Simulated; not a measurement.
**ZrTa3N4: start and end of a relaxation**

The guess for ZrTa3N4 was proposed by analogy with related compounds (R-3m, No. 166). Its size is a guess.

start.xyz

```xyz
8
Lattice="1.6004 0.9240 10.4677 -1.6004 0.9240 10.4677 0.0000 -1.8480 10.4677" Properties=species:S:1:pos:R:3 pbc="T T T"
Zr    0.0000    0.0000    0.0000
Ta    0.0000    0.0000   23.5523
Ta    0.0000    0.0000   15.7015
Ta    0.0000    0.0000    7.8508
N     0.0000    0.0000   11.7761
N     0.0000    0.0000    3.9254
N     0.0000    0.0000   19.6269
N     0.0000    0.0000   27.4777
```

Method: DFT PBE, scalar-relativistic, plane waves, PAW. Cutoff 420 eV, Gaussian smearing, Γ-centred meshes. Cell and atoms relax first on a coarse mesh, the cell is then made exact in the group found at 0.06 to 0.08 Å, and last on a converged mesh; the steps can't lower the symmetry of their start. No spin polarisation.

end.xyz

```xyz
8
Lattice="1.5805 0.9125 10.2378 -1.5805 0.9125 10.2378 0.0000 -1.8250 10.2378" Properties=species:S:1:pos:R:3 pbc="T T T"
Zr    0.0000    0.0000    0.0000
Ta    0.0000    0.0000   23.0833
Ta    0.0000    0.0000   15.3567
Ta    0.0000    0.0000    7.6301
N     0.0000    0.0000   11.6264
N     0.0000    0.0000    3.8801
N     0.0000    0.0000   19.0870
N     0.0000    0.0000   26.8333
```

The symmetry stays R-3m (No. 166). The volume per atom shrinks by 4.6 %, from 11.6 to 11.1 Å³. The shortest distance goes from 2.26 Å (Ta–N and Zr–N) to 2.19 Å (Ta–N).

| Item | Value |
| --- | --- |
| Volume per atom | 11.07 Å³ |
| Density | 12.94 g/cm³ |
| Energy over the elements | −1.07 eV/atom |
| Gap on the 12×12×12 mesh of the 8-atom cell | 0 eV (a metal) |

The zero of energy is the elements' standard structures at the same level (N₂ as a molecule); no fitted shifts are applied.

The last run used Gaussian smearing of 0.10 eV. Spin–orbit coupling, which can matter for Ta, is left out. Symmetry constrained the relaxation, so the result can be a saddle point. Another cell of the same search, in P-6m2, lies 102 meV/atom lower, so this cell isn't the stable form at this level.

Wall-clock times with 8 atoms in the input, where recorded: PBE single point (2 runs), 27 s each; PBE cell relaxation (3 runs), 18 s to 5 min each. They ran on one thread of Intel Xeon Platinum 8259CL (Skylake/Cascade Lake). Launch command: `dft run input.yaml --threads 1 --pin off --max-ram 2560MiB --backend cpu --events-out ev --progress --plain --runs-dir out`. Each time covers all that its run computed. The hosts were shared, and the program was a development build.
